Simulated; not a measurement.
Method: DFT PBE, scalar-relativistic, plane waves, PAW. All cells share a 420 eV cutoff and Γ-centred k meshes spaced at most about 0.3 Å⁻¹ (about 0.25 or finer for metals, 2π included). Spin is collinear in cells that carry moments; the others ran without spin or lost their moments.

Temperature and zero-point effects are left out.

Two relaxed structures of Be₂CoS₄:

A. (parallel moments up to 0.9 μB) Space group I4/mmm (No. 139), tetragonal, a = 4.605 Å, c = 9.194 Å. Be has 6 S at 2.30 Å; Co has 6 S at 2.23–2.30 Å; S on a site of symmetry 4mm has 1 Co at 2.23 Å and 4 Be at 2.30 Å; S on a site of symmetry mmm is surrounded by 2 Be at 2.30 Å and 2 Co at 2.30 Å.

B. (no moments) Space group P-3m1 (No. 164), trigonal, a = 3.427 Å, c = 10.891 Å. Around Be lie 3 S at 2.04 Å and 1 S at 2.22 Å; Co is surrounded by 6 S at 2.27 Å; around S on its first site lie 1 Be at 2.22 Å and 3 Co at 2.27 Å; around S on its second site lie 3 Be at 2.04 Å.

Question: Which would you expect to be lower, and how large is the difference?

Answer: B is lower, by 0.40 eV/atom. A has space group I4/mmm (No. 139), 13.9 Å³/atom and no gap on its mesh; B has space group P-3m1 (No. 164), 15.8 Å³/atom and no gap. Counting S atoms around Be and Co (those within 1.25 times the shortest such distance or 1.15 times the sum of covalent radii), A has Be 6, Co 6 and B has Be 4, Co 6. Their magnetic states differ too. Both come from invented guesses.

Weakly bound directions are ill-defined at this level, which has no dispersion term (P-3m1), and this can change margins and order among such cells. In P-3m1 an odd number of electrons in the primitive cell allows no gap without spin; a larger cell or a magnetic state could open one. A magnetic state wasn't ruled out in cells without spin, among them P-3m1. No Hubbard U is applied to the 3d shell of Co. Another magnetic order may lie lower. Cells relaxed within their symmetry can be saddle points.
